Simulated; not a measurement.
**Structure search: one In₃GaAs₄ candidate**

Theory: DFT PBE, scalar-relativistic, plane waves, PAW. Cutoff 420 eV, Gaussian smearing, Γ-centred meshes. Cell and atoms relax first on a coarse mesh, the cell is then made exact in the group found at 0.06 to 0.08 Å, and last on a converged mesh; the steps can't lower the symmetry of their start. No spin polarisation.

The guess for In₃GaAs₄ was proposed by analogy with related compounds (P-4m2, No. 115). Its size is a guess.

```
In Ga As
1.0
     4.21400    0.00000    0.00000
     0.00000    4.21400    0.00000
     0.00000    0.00000   11.92000
In Ga As
3 1 4
Direct
  0.50000 0.50000 0.25000
  0.50000 0.50000 0.75000
  0.00000 0.00000 0.50000
  0.00000 0.00000 0.00000
  0.50000 0.00000 0.12000
  0.00000 0.50000 0.88000
  0.00000 0.50000 0.37500
  0.50000 0.00000 0.62500
```

Formation energies are uncorrected and refer to the elements' standard structures at the same level.

Problem. Describe the relaxed structure.

Solution. The symmetry stays P-4m2 (No. 115). The volume per atom grows by 6.1 %, from 26.5 to 28.1 Å³. The shortest distance goes from 2.55 Å (Ga–As) to 2.54 Å (Ga–As). Conventional cell: a = 4.292 Å, c = 12.192 Å. Around In on a site of symmetry 2mm lie 4 As at 2.66–2.67 Å; In on a site of symmetry -4m2 is surrounded by 4 As at 2.66 Å; Ga has 4 As at 2.54 Å; As on its first site is surrounded by 2 Ga at 2.54 Å and 2 In at 2.67 Å; around As on its second site lie 4 In at 2.66 Å.

```yaml
crystal:
  lattice:
    - [4.29187, 0.00000, 0.00000]
    - [0.00000, 4.29187, 0.00000]
    - [0.00000, 0.00000, 12.19249]
  atoms:
    - { symbol: In, position: [0.50000, 0.50000, 0.24153] }
    - { symbol: In, position: [0.50000, 0.50000, 0.75847] }
    - { symbol: In, position: [0.00000, 0.00000, 0.50000] }
    - { symbol: Ga, position: [0.00000, 0.00000, 0.00000] }
    - { symbol: As, position: [0.50000, 0.00000, 0.11146] }
    - { symbol: As, position: [0.00000, 0.50000, 0.88854] }
    - { symbol: As, position: [0.00000, 0.50000, 0.37074] }
    - { symbol: As, position: [0.50000, 0.00000, 0.62926] }
```

Problem. Give its energy and gap.

Solution.

| Item | Value |
| --- | --- |
| Formation energy | −0.26 eV/atom |
| Gap on the 8×8×4 mesh of the 8-atom cell | 0 eV (the bands meet within 0.015 eV) |

Whether it is stable depends on the other phases of the system, which aren't compared here.

The last run used Gaussian smearing of 0.10 eV. The zero gap may come from the functional, which often closes small gaps. The reference form of As is held partly by dispersion forces, which this level lacks. Symmetry constrained the relaxation, so the result can be a saddle point.

Of two of the runs behind this (PBE cell relaxation; inputs of 8 atoms), the shorter took 70 s of wall time and the longer 6.6 min, on one thread of Arm Neoverse V1. Launch command: `dft run input.yaml --threads 1 --pin off --max-ram 2560MiB --backend cpu --events-out ev --progress --plain --runs-dir out`. The hosts were shared, so the times are rough. The program was a development build.
